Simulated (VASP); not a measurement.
# VASP 6.6.1 run: CuF

INCAR

```
IBRION = -1
LREAL = .FALSE.
LASPH = .TRUE.
MAXMIX = 5
ISIF = 2
EDIFF = 1E-7
GGA = PE
LCHARG = .FALSE.
LWAVE = .FALSE.
SIGMA = 0.02
NELM = 120
ENCUT = 520
NBANDS = 16
PREC = Medium
NSW = 0
ISMEAR = -1
```

KPOINTS

```
KPOINTS created by Atomic Simulation Environment
0
Gamma
10 10 10
0 0 0
```

POSCAR

```
Cu F
 1.0000000000000000
     0.0000000000000000    2.3779736561000000    2.3779736561000000
     2.3779736561000000    0.0000000000000000    2.3779736561000000
     2.3779736561000000    2.3779736561000000    0.0000000000000000
 Cu  F
   1   1
Cartesian
  0.0000000000000000  0.0000000000000000  0.0000000000000000
  1.1889868280500000  1.1889868280500000  1.1889868280500000
```

The recommended PBE PAW datasets give the neutral cell 18 valence electrons.

Command

```
mpirun -np 1 vasp_std
```

OSZICAR

```
N       E                     dE             d eps       ncg     rms          rms(c)
DAV:   1     0.119747597023E+03    0.11975E+03   -0.94609E+03  1552   0.162E+03
DAV:   2    -0.506454964350E+00   -0.12025E+03   -0.10906E+03  1568   0.309E+02
DAV:   3    -0.777229464344E+01   -0.72658E+01   -0.70902E+01  1904   0.796E+01
DAV:   4    -0.786628351911E+01   -0.93989E-01   -0.93912E-01  1688   0.868E+00
DAV:   5    -0.786845873478E+01   -0.21752E-02   -0.21752E-02  2104   0.133E+00    0.558E+00
DAV:   6    -0.740100112417E+01    0.46746E+00   -0.29805E+00  2240   0.414E+01    0.424E+00
DAV:   7    -0.711231910823E+01    0.28868E+00   -0.12067E+00  1656   0.293E+01    0.109E+00
DAV:   8    -0.710604206052E+01    0.62770E-02   -0.63872E-02  2200   0.364E+00    0.539E-01
DAV:   9    -0.710304596375E+01    0.29961E-02   -0.10032E-02  2248   0.163E+00    0.146E-01
DAV:  10    -0.710299405560E+01    0.51908E-04   -0.19279E-03  1928   0.908E-01    0.826E-02
DAV:  11    -0.710301475463E+01   -0.20699E-04   -0.95251E-04  1656   0.844E-01    0.745E-02
DAV:  12    -0.710293296718E+01    0.81787E-04   -0.23665E-04  1800   0.443E-01    0.148E-02
DAV:  13    -0.710295169881E+01   -0.18732E-04   -0.18022E-05  1696   0.483E-02    0.514E-03
DAV:  14    -0.710295467371E+01   -0.29749E-05   -0.31368E-06  1840   0.243E-02    0.144E-03
DAV:  15    -0.710295462824E+01    0.45467E-07   -0.58120E-08  1424   0.432E-03
   1 F= -.71029546E+01 E0= -.71016534E+01  d E =-.260243E-02
```

Standard output (part)

```
POSCAR found type information on POSCAR CuF
 POSCAR found :  2 types and       2 ions
 LDA part: xc-table for (Slater+PW92), standard interpolation
 POSCAR, INCAR and KPOINTS ok, starting setup
 WAVECAR not read
 entering main loop
```

From OUTCAR

```
k-points           NKPTS =     47   k-points in BZ     NKDIM =     47   number of bands    NBANDS=     16

   NELECT =      18.0000    total number of electrons

   dimension x,y,z NGX =    20 NGY =   20 NGZ =   20
   dimension x,y,z NGXF=    28 NGYF=   28 NGZF=   28

  energy-cutoff  :      520.00
  volume of cell :       26.89
      direct lattice vectors                 reciprocal lattice vectors
     0.000000000  2.377973656  2.377973656    -0.210263053  0.210263053  0.210263053
     2.377973656  0.000000000  2.377973656     0.210263053 -0.210263053  0.210263053
     2.377973656  2.377973656  0.000000000     0.210263053  0.210263053 -0.210263053

 k-points in reciprocal lattice and weights: KPOINTS created by Atomic Simulation Env
   0.00000000  0.00000000  0.00000000       0.001
   0.10000000  0.00000000  0.00000000       0.008
   0.20000000  0.00000000  0.00000000       0.008
   0.30000000  0.00000000  0.00000000       0.008
   0.40000000  0.00000000  0.00000000       0.008
   0.50000000  0.00000000  0.00000000       0.004
   0.10000000  0.10000000  0.00000000       0.006
   0.20000000  0.10000000  0.00000000       0.024
   ...

 E-fermi :   3.2616

 k-point     1 :       0.0000    0.0000    0.0000
  band No.  band energies     occupation
      1     -21.5451      2.00000
      2      -3.1156      2.00000
      3      -3.1153      2.00000
      4      -3.1153      2.00000
      5       1.6890      2.00000
      6       2.3275      2.00000
      7       2.3275      2.00000
      8       3.2697      0.79917
      9       3.2698      0.79727
     10       3.2698      0.79727
     11      16.1606      0.00000
     12      16.1606      0.00000
     13      16.1609      0.00000
     14      21.9615      0.00000
     15      22.1520      0.00000
     16      22.1521      0.00000

 k-point     2 :       0.1000    0.0000    0.0000
  band No.  band energies     occupation
      1     -21.5280      2.00000
      2      -3.2725      2.00000
      3      -3.1098      2.00000
      4      -3.1096      2.00000
      5       2.0374      2.00000
      6       2.3168      2.00000
      7       2.3168      2.00000
      8       3.2111      1.85180
      9       3.2568      1.11828
     10       3.2569      1.11669
     11      15.1070      0.00000
     12      16.1801      0.00000
     13      16.1803      0.00000
     14      20.9904      0.00000
     15      21.7082      0.00000
     16      21.7083      0.00000

 k-point     3 :       0.2000    0.0000    0.0000
  band No.  band energies     occupation
      1     -21.4829      2.00000
      2      -3.6075      2.00000
      3      -3.0958      2.00000
      4      -3.0956      2.00000
      5       2.3030      2.00000
      6       2.3031      2.00000
      7       2.6643      2.00000
      8       3.2106      1.85473
      9       3.2107      1.85440
     10       3.3262      0.07603
     11      13.1070      0.00000
     12      16.1609      0.00000
     13      16.1612      0.00000
     14      20.0375      0.00000
     15      21.2209      0.00000
     16      21.2210      0.00000

 ...

  Total        0.9702207      0.9702207      0.9702207     -0.0000000      0.0000000     -0.0000000
  in kB       57.8002907     57.8002907     57.8002907     -0.0000000      0.0000000     -0.0000000
  external PRESSURE =      57.8002907 kB  Pullay stress =       0.0000000 kB

 POSITION                                       TOTAL-FORCE (eV/Angst)
 -----------------------------------------------------------------------------------
      0.00000      0.00000      0.00000        -0.000000      0.000000     -0.000000
      1.18899      1.18899      1.18899         0.000000     -0.000000      0.000000
 -----------------------------------------------------------------------------------
    total drift:                                0.000011      0.000011      0.000004

  FREE ENERGIE OF THE ION-ELECTRON SYSTEM (eV)
  ---------------------------------------------------
  free  energy   TOTEN  =        -7.1029546282 eV

  energy  without entropy=       -7.1003521988  energy(sigma->0) =       -7.10165341
```

It converged. Results: gap between bands v and c on the k mesh -0.04 eV (bands overlap: a metal); least direct gap on the k mesh 0.00 eV; pressure 5.8 GPa. Band v is the last that the valence electrons fill when counted band by band, and c is the next.

On sound settings PBE gives a gap of -0.04 eV on its mesh and a pressure of 5.7 GPa for the intended cell.

The run took about 5.9 s on one core of a shared host (Intel Xeon 6975P-C) and held 0.13 GiB at most.
